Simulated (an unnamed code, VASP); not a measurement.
One calculation of BP, two programs

```
B P
1.0
     3.19251    0.00000    0.00000
    -1.59626    2.76480    0.00000
     0.00000    0.00000   21.40000
B P
1 1
Direct
  0.33333 0.66667 0.66000
  0.66667 0.33333 0.65953
```

Alike in both runs: task single point; functional PBEsol; dispersion D4; k mesh 12 × 12 × 1; occupations gaussian, width 0.04 eV; no spin polarisation.

|  | VASP | unnamed code |
| --- | --- | --- |
| version | VASP 6.6.1 | unnamed code |
| potentials or method | VASP PAW PBE potentials, release 64 (B, P) | scalar-relativistic, plane waves, PAW |
| plane-wave cutoff (eV) | 520 | 420 |
| valence electrons in the cell | 8 | 8 |

The unnamed code gave:

| Item | Value |
| --- | --- |
| gap on the k mesh at the Fermi level (eV) | 0.85 |
| least direct gap on the mesh (eV) | 0.85 |
| rms of the force components (eV/Å) | 0.015 |

Question: What did VASP give for the same quantities?

Answer: gap on the k mesh at the Fermi level (eV): 0.86; least direct gap on the mesh (eV): 0.86; rms of the force components (eV/Å): 0.015.

Atom by atom the forces differ by 0.000 eV/Å (rms over components). With one functional, cell and mesh, what is left measures potentials, basis and numerics. The unnamed code warned: «pseudo_functional_mismatch».

Caveats: the PAW data sets were made with another functional, which shifts forces and pressure a little (VASP).

How long it took:

- unnamed code: 1.6 s of wall time on 2 threads of an Intel Xeon 6975P-C (Granite Rapids), started by `dft run input.yaml --threads 2 --pin off --max-ram 5120MiB --backend cpu --events-out ev --progress --plain --runs-dir out`.

Each run was timed once on a host shared with other jobs, which can slow it. A run may also have computed things that aren't shown. The unnamed code was a development build.
